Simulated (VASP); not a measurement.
# Al₂O₃: vacuum levels of a slab or layer

Al₂O₃, sheet, 5 atoms in the cell. PBEsol; PAW potentials Al, O (PBE set).

Vacuum (Å): 25; k-point spacing in the plane (1/Å): 0.13; In-plane mesh in multiples of three: yes; Dipole correction: yes; Starting cell: layer relaxed first with the same functional.

## Input

INCAR:
```
SYSTEM = Al2O3
  ALGO = Normal
  AMIN = 0.01
  DIPOL = 0.5 0.5 0.5
  EDIFF = 1E-7
  ENCUT = 725
  GGA = PS
  IDIPOL = 3
  ISMEAR = 0
  KPAR = 4
  LASPH = .TRUE.
  LCHARG = .FALSE.
  LDIPOL = .TRUE.
  LREAL = .FALSE.
  LVACPOTAV = .TRUE.
  LVHAR = .TRUE.
  LWAVE = .FALSE.
  NELM = 120
  PREC = Accurate
  SIGMA = 0.05
```

KPOINTS:
```
Automatic mesh
0
Gamma
  21 21 1
  0 0 0
```

POSCAR:
```
Al2O3
1.0
    2.9901011686      0.0000000000      0.0000000000
   -1.4950505843      2.5895035719      0.0000000000
    0.0000000000      0.0000000000     29.5357922940
Al O
2 3
Direct
    0.0000000000      0.0000000000      0.5566750631
    0.0000000000      0.0000000000      0.4433249229
    0.0000000000      0.0000000000      0.4999999930
    0.3333333333      0.6666666667      0.5767846728
    0.6666666667      0.3333333333      0.4232153272
```

Commands:
```
cat potpaw_PBE.64/Al/POTCAR potpaw_PBE.64/O/POTCAR > POTCAR
mpirun -np 4 vasp_std > vasp.out
```

## Result

- Ionisation potential, upper and lower face (eV): 5.58, 5.58
- Electron affinity, upper and lower face (eV): 2.91, 2.91
- Gap on the mesh (eV): 2.68

Ionisation potential: 5.58 eV on both faces.

Electron affinity: 2.91 eV on both faces.

Limits: Band edges are those on the mesh, and even and odd meshes hold different points.

VASP 6.6.1 took 180 s on 4 cores (Intel Xeon Platinum 8259CL @ 2.50GHz (Skylake/Cascade Lake)), a shared host.
